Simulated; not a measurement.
# LaP from its elements: all-electron against pseudopotential results

```xyz
2
Lattice="0.0000 3.0266 3.0266 3.0266 0.0000 3.0266 3.0266 3.0266 0.0000" Properties=species:S:1:pos:R:3 pbc="T T T"
La    0.0000    0.0000    0.0000
P     3.0266    3.0266    3.0266
```

The cell comes from a relaxation on PAW files under the same functional, begun from a database entry that needn't be the ground state.

Computed with an electronic-structure code; functional PBE, scalar-relativistic. Settings: a Γ-centred 12×12×12 k mesh, Fermi–Dirac smearing of 0.05 eV, no spin polarisation. Methods: LAPW: all electrons, basis error target 0.5 meV/atom; PAW: frozen-core files, cutoff 420 eV.

The elements are taken as La dhcp, P black P, each relaxed on PAW files under the same functional and computed by the same method as the compound; zero-point and thermal terms are left out. PBE lacks dispersion, which leaves layered or molecular solids underbound, be they references or the compound itself.

Spin–orbit coupling is left out, which matters for the heavy atoms.

Question: What is the formation energy by LAPW, and how far do the other methods lie from it?

Answer: -1.593 eV/atom; PAW -1.7 meV/atom. The compound is bound against these elements; other compounds of the system weren't compared.

Question: Give the LAPW value for one formula unit in kJ/mol.

Answer: -1.593 eV/atom × 2 atoms × 96.485 kJ/(mol·eV) = -307.4 kJ/mol, at zero temperature and without zero-point motion.

Question: How does the cell move when LAPW relaxes it further?

Answer: It takes no step: the LAPW pressure of 0.00 GPa and the forces already lie within the run's tolerances.

Run times: 3 timed runs behind this (inputs of 2 atoms) took 3.6 to 21 s of wall time each, on one thread of Arm Neoverse V2. Launch command: `dft run input.yaml --threads 1 --pin off --max-ram 2048MiB --backend cpu --events-out ev --progress --plain --runs-dir out`. The hosts were shared, and the program was a development build.
